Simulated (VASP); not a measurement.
A run of VASP 6.6.1:

The input INCAR:

```
ALGO = Fast ; EDIFF = 1E-8
ENCUT = 520 ; GGA = PE
ISIF = 2 ; ISMEAR = -1
LASPH = T ; LCHARG = F
LEFG = T ; LREAL = F
LWAVE = F ; NBANDS = 24
NELM = 100 ; PREC = Accurate
SIGMA = 0.05
```

KPOINTS

```
k-points
0
Gamma
  12 12 7
```

Contents of POSCAR:

```
PdS
1.0
    3.6582339177      0.0000000000      0.0000000000
   -1.8291169588      3.1681235058      0.0000000000
    0.0000000000      0.0000000000      6.7937032838
Pd S
2 2
Direct
    0.3333333333      0.6666666667      0.0134675282
    0.6666666667      0.3333333333      0.5134675282
    0.3333333333      0.6666666667      0.3625324718
    0.6666666667      0.3333333333      0.8625324718
```

Potentials or basis: VASP PAW PBE potentials, release 64 (Pd, S).

Command:

```sh
$ cat potpaw_PBE.64/Pd/POTCAR potpaw_PBE.64/S/POTCAR > POTCAR
$ mpirun -np 1 vasp_std > vasp.out
```

Hardware: 1 thread of AMD EPYC 9R45 (Zen 5), with other jobs on the host.

**Question.** Estimate the wall time of this run.

**Answer.** It took 2.1 min on 1 thread of AMD EPYC 9R45 (Zen 5) (shared host), peak memory 0.25 GiB. Counts: scf iterations 23, k points 76.
